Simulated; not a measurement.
CrOTe, CrSTe, CrSeTe: one prototype (Janus 1T monolayer), with O, S, Se on the same site. Each was relaxed with r2SCAN in a plane-wave code, and the gaps are read on those cells (d direct, i indirect). Computed values alone, no measurements; non-magnetic cells, some hypothetical.

| compound | a (Å) | gap, PBE (eV) |
| --- | --- | --- |
| CrSTe | 3.322 | none (overlap 0.21) |
| CrSeTe | 3.367 | none (overlap 0.01) |

**Question.** Fill in the row for CrOTe.

**Answer.**
```
compound  a (Å)        gap, PBE (eV)
   CrOTe  3.136  none (overlap 1.11)
```
Cr is surrounded by 3 O at 1.90 Å and 3 Te at 2.75 Å; O is surrounded by 3 Cr at 1.90 Å; Te is surrounded by 3 Cr at 2.75 Å and 6 Te at 3.14 Å.

Spin-orbit coupling is left out, which matters wherever the heavy atoms make up the band edges.

Overlapping bands make a metal at that level, for which these meshes are coarse; small forces, stresses and energy differences are uncertain.

For some runs the program warns that the potential is rough where the density is thin, which bears on empty states near the vacuum.

Wall time of the runs with 3 atoms in the input: PBE band structure (3 runs), 5.9 to 13 s each; PBE relaxation (3 runs), 36 to 47 s each; r2SCAN relaxation (3 runs), 36 to 98 s each. They ran on 4 threads of various Arm Neoverse and Intel Xeon processors. This isn't a like-for-like benchmark. The hosts were shared, and the program was a development build.
